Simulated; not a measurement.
## Is this BeZn₂Te₃ structure a true minimum?

The structure comes from a generated guess, relaxed at this level; another structure or a mixture of phases may lie lower.

Theory: DFT PBE, scalar-relativistic, plane waves, PAW. Settings: cutoff 420 eV, Γ-centred mesh 6×6×2 on the computed 12-atom cell, Gaussian smearing of 0.02 eV; no spin polarisation.

The cell below (12 atoms, space group P6_3mc (No. 186)) is relaxed within its symmetry.

```
Be Zn Te
1.0
     4.23626    0.00000    0.00000
    -2.11813    3.66871    0.00000
     0.00000    0.00000   21.00537
Be Zn Te
2 4 6
Direct
  0.33333 0.66667 0.00191
  0.66667 0.33333 0.50191
  0.33333 0.66667 0.33922
  0.33333 0.66667 0.66599
  0.66667 0.33333 0.16599
  0.66667 0.33333 0.83922
  0.33333 0.66667 0.11913
  0.33333 0.66667 0.46627
  0.33333 0.66667 0.79248
  0.66667 0.33333 0.29248
  0.66667 0.33333 0.61913
  0.66667 0.33333 0.96627
```

For the test it was strained at random (σ = 1.5 % a component), the atoms were moved at random (σ = 0.10 Å), and all was relaxed again on a coarse 6×6×1 mesh (in the run’s order of axes) with 0.10 eV smearing, with no symmetry imposed.

Spin–orbit coupling, which can matter for Te, is left out.

Q: Is the structure stable against such a distortion?

A: It returns, within 1 meV/atom of the unmoved cell on that mesh and with the same symmetry when read at 0.1 Å. So it is stable against the distortions that fit this cell and that this random move excites. Modes that don't fit the cell aren't tested.

Wall times with 12 atoms in the input, where recorded: PBE single point, 9.1 s; PBE cell relaxation (2 runs), 85 s to 2.6 min each. They ran on one thread of Intel Xeon 6975P-C (Granite Rapids). Launch command: `dft run input.yaml --threads 1 --pin off --max-ram 2560MiB --backend cpu --events-out ev --progress --plain --runs-dir out`. Each time covers all that its run computed. The hosts were shared, so the times are rough. The program was a development build.
